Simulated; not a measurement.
**Two states of VPbF6**

```yaml
crystal:
  lattice:
    - [2.57378, 4.45792, 0.00000]
    - [-2.57378, 4.45792, 0.00000]
    - [0.00000, -2.97194, 4.66015]
  atoms:
    - { symbol: Pb, position: [0.50000, 0.50000, 0.50000] }
    - { symbol: F, position: [0.23900, 0.61900, 0.76000] }
    - { symbol: F, position: [0.90200, 0.23900, 0.76000] }
    - { symbol: F, position: [0.61900, 0.90200, 0.76000] }
    - { symbol: F, position: [0.76100, 0.38100, 0.24000] }
    - { symbol: F, position: [0.09800, 0.76100, 0.24000] }
    - { symbol: F, position: [0.38100, 0.09800, 0.24000] }
    - { symbol: V, position: [0.00000, 0.00000, 0.00000] }
```

Level: r2SCAN, with U = 4.65 eV and J = 0.47 eV on V d (atomic projectors); 500 eV; 4×4×4 Γ-centred mesh; gaussian occupations (width 0.0328 eV); the program, fixed geometry.

State A: no moments (no spin polarisation). State B: V8 up (collinear spin).

Task: Which state is lower, and how do they differ?

Result: State B is lower by 353.1 meV an atom at zero smearing; in free energy at this smearing B lies -352.5 meV an atom from A.

```json
{"state": "A", "free energy (meV/atom)": "352.5", "largest moment in a small sphere (μB)": "0.00", "net moment (μB/cell)": "0.00", "gap on mesh (eV)": "metal", "pressure (GPa)": "13.7", "largest force (eV/Å)": "2.37"}
{"state": "B", "free energy (meV/atom)": "0.0", "largest moment in a small sphere (μB)": "1.64", "net moment (μB/cell)": "2.97", "gap on mesh (eV)": "metal", "pressure (GPa)": "15.0", "largest force (eV/Å)": "1.53"}
```

Origin: a known structure type with other elements, at an estimated volume, so it need not be a known compound. Caveats: the state breaks the symmetry of the cell; the Fermi level lies in a narrow band between gaps, which spin or distortion may split; another magnetic order, which this cell may not hold, can open a gap; the k mesh is coarse if the cell is a metal; atoms or cell far from equilibrium; odd electron count without spin polarisation, so a magnetic state may lie lower.

Of two timed runs behind this (inputs of 8 atoms), the shorter took 93 s of wall time and the longer 3.8 min, on one thread (processor not recorded). The program was a development build.
